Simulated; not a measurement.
## What strain does to YSb (zincblende)

Zincblende YSb, relaxed with r2SCAN. It is cubic, F-43m (No. 216); a = 6.937 Å in the conventional setting, 41.72 Å³ an atom. Y has 4 Sb at 3.00 Å; Sb has 4 Y at 3.00 Å.

The axes x, y and z are those of this cell:
```yaml
crystal:
  lattice:
    - [0.00000, 3.46826, 3.46826]
    - [3.46826, 0.00000, 3.46826]
    - [3.46826, 3.46826, 0.00000]
  atoms:
    - { symbol: Y, position: [0.00000, 0.00000, 0.00000] }
    - { symbol: Sb, position: [0.25000, 0.25000, 0.25000] }
```

Unstrained: The PBE gap is direct at X: 1.458 eV. The r2SCAN gap is direct at X: 1.752 eV. With HSE06 the gap is 2.101 eV and direct, at X. Meshes: PBE 6×6×6, r2SCAN 6×6×6, HSE06 4×4×4. Strains are changes of length per length, and xy shears are angles. After each strain the atoms were relaxed again with r2SCAN within the symmetry that the strain leaves, so tilts or polar shifts that break it weren't tested; points keep the names that they have in the unstrained zone. Under uniaxial strain the other axes carry as much stress as the strained one: the cell is very soft in shear and may be mechanically unstable. The calculation is spin-unpolarised, and the structure need not be a phase that has been made.

Changes of the least gap in eV (an overlap counts as a negative gap):
```tsv
strain	volume change (%)	space group	PBE	r2SCAN	HSE06	energy rise, r2SCAN (meV/atom)
uniaxial -0.33 % along [111]	-0.3	R3m	-0.010	-0.010	-0.011	0.1
uniaxial -4.95 % along x	-4.9	I-4m2	-0.182	-0.182	-0.199	13.9
xy shear, engineering strain (angle) +4.56 %	-0.1	Imm2	-0.142	-0.150	-0.163	2.1
```

Uniaxial -0.33 % along [111], other directions held. HSE06: the gap goes from 2.101 to 2.090 eV (-0.011 eV). Stress change with r2SCAN, compression positive: xx +0.13, yy +0.13, zz +0.13 GPa.

Uniaxial -4.95 % along x, other directions held. HSE06: the gap goes from 2.101 to 1.902 eV (-0.199 eV). Stress change with r2SCAN, compression positive: xx +2.15, yy +2.20, zz +2.20 GPa.

Xy shear, engineering strain (angle) +4.56 %. HSE06: the gap goes from 2.101 to 1.938 eV (-0.163 eV). Stress change with r2SCAN, compression positive: xx -0.02, yy -0.02, zz -0.10, xy -0.35 GPa.

Spin-orbit coupling is left out, which matters wherever the heavy atoms make up the band edges.

The meshes of the hybrids are coarse, so their gaps aren't converged to the digits shown.

Wall-clock times with 2 atoms in the input: PBE single point (4 runs), 1.7 to 2.7 s each; r2SCAN single point (4 runs), 3.2 to 5.5 s each; HSE06 single point (4 runs), 26 to 39 s each. They ran on 2 to 4 threads of Intel Xeon Platinum 8488C (Sapphire Rapids), where recorded. Launch command of the longest: `dft run input.yaml --threads 2 --pin off --max-ram 2211MiB --backend cpu --events-out ev --progress --plain --runs-dir out`. Each time covers all that its run computed. Some hosts were shared, and the program was a development build.
